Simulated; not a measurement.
# Structure search for Y₂AlGe₄

Level of theory: DFT PBE, scalar-relativistic, plane waves, PAW. Settings: cutoff 420 eV, Γ-centred meshes spaced at most about 0.3 Å⁻¹, and about 0.25 Å⁻¹ or finer for metals (2π included), Gaussian smearing. No spin polarisation.

Energies over the elements count from the elements' standard structures at the same level, with no fitted energy shifts.

Temperature and zero-point effects are left out. Larger cells and other orderings weren't all tried, so the list isn't exhaustive. The k mesh leaves some 4 meV/atom of noise in the energy of each metallic cell.

Invented guesses were relaxed alike, and ends that match in structure were merged. ΔE counts from the first row. Coordination counts Ge atoms around Al and Y (those within 1.25 times the shortest such distance or 1.15 times the sum of covalent radii; a plus sign parts nearer from farther groups; the shortest distance is added where it is long for a bond).

```tsv
#	reached from	type and space group	atoms	Å³/atom	coordination	ΔE (meV/atom)	gap on mesh (eV)
1	a relaxed cell, shaken at random and relaxed again	P4_2/mcm (No. 132)	14	21.9	Y 8, Al 4+4	0	0.00
2	random cell	P4/mmm (No. 123)	7	22.2	Y 8, Al 8 from 2.9 Å	3	0.00
3	La2ZnSb4 type (P-4m2)	P-4m2 (No. 115)	7	22.1	Y 8, Al 4	38	0.00
4	random cell	P6/mmm (No. 191)	7	21.5	Y 6+3, Al 2+6	148	0.00
```

The first two are tied within the noise. The first: Space group P4_2/mcm (No. 132), tetragonal, a = 6.107 Å, c = 8.235 Å. Y has 8 Ge at 2.99–3.00 Å and 2 Al at 3.05 Å; Al has 4 Ge at 2.77 Å, 4 Y at 3.05 Å and 4 Ge at 3.10 Å; Ge on its first site is surrounded by 2 Ge at 2.97 Å, 4 Y at 2.99 Å, 2 Al at 3.10 Å and 2 Ge at 3.17 Å; Ge on its second site is surrounded by 2 Al at 2.77 Å, 2 Ge at 2.97 Å, 4 Y at 3.00 Å and 2 Ge at 3.17 Å. Its energy over the elements is −0.45 eV/atom. Whether it is stable depends on the other phases of the system, which aren't compared here. An observed structure of this formula, if there is one, may be missing.

```
Y Al Ge
1.0
     6.10689    0.00000    0.00000
     0.00000    6.10689    0.00000
     0.00000    0.00000    8.23450
Y Al Ge
4 2 8
Direct
  0.50000 0.00000 0.25000
  0.50000 0.00000 0.75000
  0.00000 0.50000 0.25000
  0.00000 0.50000 0.75000
  0.00000 0.00000 0.25000
  0.00000 0.00000 0.75000
  0.73123 0.73123 0.00000
  0.78464 0.78464 0.50000
  0.26877 0.26877 0.00000
  0.21536 0.21536 0.50000
  0.21536 0.78464 0.00000
  0.26877 0.73123 0.50000
  0.78464 0.21536 0.00000
  0.73123 0.26877 0.50000
```

The second: Space group P4/mmm (No. 123), tetragonal, a = 6.168 Å, c = 4.080 Å. Y is surrounded by 8 Ge at 2.99 Å and 2 Al at 3.08 Å; Al is surrounded by 8 Ge at 2.90 Å and 4 Y at 3.08 Å; Ge is surrounded by 2 Al at 2.90 Å, 2 Ge at 2.91 Å, 4 Y at 2.99 Å and 2 Ge at 3.26 Å. Counting Ge atoms around Al and Y, the first has Y 8, Al 4+4 and the second has Y 8, Al 8 from 2.9 Å. The first is the arrangement of the second in a distorted form. Cells relaxed within their symmetry can be saddle points.
